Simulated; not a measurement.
Theory: DFT PBE, scalar-relativistic, plane waves, PAW. All cells share a 420 eV cutoff and Γ-centred k meshes spaced at most about 0.3 Å⁻¹ (2π included). No spin polarisation.

Each guess is relaxed in cell and atoms at zero pressure, on a coarse mesh first where it starts far from rest and then on a converged one. The steps can't lower the symmetry of the start, but it can rise. Energies are static (0 K, no zero-point motion).

Two unrelaxed guesses for GaB3As4:

Guess 1.

Space group P-43m (No. 215). a = 5.157 Å, b = 5.157 Å, c = 5.157 Å, α = 90.00°, β = 90.00°, γ = 90.00°
| atom | site | symmetry | x | y | z |
| --- | --- | --- | --- | --- | --- |
| Ga | 1a | -43m | 0.0000 | 0.0000 | 0.0000 |
| B | 3c | -42.m | 0.0000 | 0.5000 | 0.5000 |
| As | 4e | .3m | 0.7500 | 0.7500 | 0.2500 |

Guess 2.

Space group P-4m2 (No. 115). a = 3.647 Å, b = 3.647 Å, c = 10.315 Å, α = 90.00°, β = 90.00°, γ = 90.00°
```tsv
atom	site	symmetry	x	y	z
Ga	1b	-4m2	0.5000	0.5000	0.0000
B	2e	2mm.	0.0000	0.0000	0.7500
B	1c	-4m2	0.5000	0.5000	0.5000
As	2g	2mm.	0.5000	0.0000	0.8750
As	2g	2mm.	0.5000	0.0000	0.3750
```

**Question.** Where do they end, and which end is lower?

**Answer.** Guess 2 ends lower, by 48 meV/atom. Guess 1: P-43m at 17.1 Å³/atom → P-43m at 16.2 Å³/atom; Guess 2: P-4m2 at 17.1 Å³/atom → P-4m2 at 16.0 Å³/atom. Counting As atoms around B and Ga (those within 1.25 times the shortest such distance or 1.15 times the sum of covalent radii), the end of guess 1 and the end of guess 2 both have Ga 4, B 4. End of guess 1. Conventional cell: a = 5.056 Å. Ga has 4 As at 2.33 Å; around B lie 4 As at 2.15 Å; around As lie 3 B at 2.15 Å and 1 Ga at 2.33 Å. End of guess 2. Conventional cell: a = 3.534 Å, c = 10.273 Å. Ga is surrounded by 4 As at 2.39 Å; B on a site of symmetry 2mm is surrounded by 4 As at 2.12–2.13 Å; As on its first site is surrounded by 2 B at 2.12 Å and 2 Ga at 2.39 Å; 2 more sites not described.

Cells without such a test can be saddle points. Shaken at random and relaxed again, the end of guess 2 came back. Neither end is the lowest form computed: that has Ga and B ordered on zinc blende sites, space group I-42m (No. 121) and lies 3 meV/atom below the better end. Some types were kept out of the candidates beforehand, so the set may lack a known form.
